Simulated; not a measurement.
## Structures of In3AgO4: which is lowest?

Plane-wave DFT with scalar-relativistic PAW potentials, cutoff 420 eV, Γ-centred meshes chosen by cell and gap, Gaussian smearing with energies taken to zero width. Every cell was relaxed (cell and atoms) in a run of its own, within the symmetry of its start. Functional: PBE.

Relaxed structures (starts from databases or built by putting these elements on another compound's sites):
A. I-43m, 8 atoms in the computed cell, a = 5.970 Å; sites (symmetry × multiplicity) In -42.m × 6, Ag -43m × 2, O .3m × 8; start: built
B. P-43m, 8 atoms in the computed cell, a = 5.420 Å; sites (symmetry × multiplicity) In -42.m × 3, Ag -43m × 1, O .3m × 4; start: built
C. P4/mmm, 8 atoms in the computed cell, a = 3.925 Å, c = 7.517 Å; sites (symmetry × multiplicity) In 4/mmm × 1 + 4mm × 2, Ag 4/mmm × 1, O 2mm. × 4; start: built

Rank them by energy. Could pressure change the order?

| structure | group | E − E(lowest) (meV/atom) | V (Å³/atom) | gap on mesh (eV) |
| --- | --- | --- | --- | --- |
| C | P4/mmm | 0.0 | 14.48 | 0.00 |
| B | P-43m | 383 | 19.90 | 0.00 |
| A | I-43m | 563 | 13.30 | 0.00 |

C is lowest, 383 meV/atom under B. A is denser by 1.17 Å³/atom, so pressure favours it: ΔE/ΔV, with ΔE in eV and 1 eV/Å³ = 160.2 GPa, gives about 77 GPa for equal enthalpy if both cells were rigid; at such pressures compression changes ΔV much, so this is a scale only. Other structures may lie lower than all of these, and vibrations aren't counted.

Spin polarisation was left out, and a magnetic state may lie lower.

Timing: 3 timed runs behind this (PBE cell relaxation; inputs of 8 atoms) needed 1.7 to 3.4 min of wall time each, on one thread of Arm Neoverse V1. Launch command: `dft run input.yaml --threads 1 --pin off --max-ram 2560MiB --backend cpu --events-out ev --progress --plain --runs-dir out`. The hosts were shared, so the times are rough. The program was a development build.
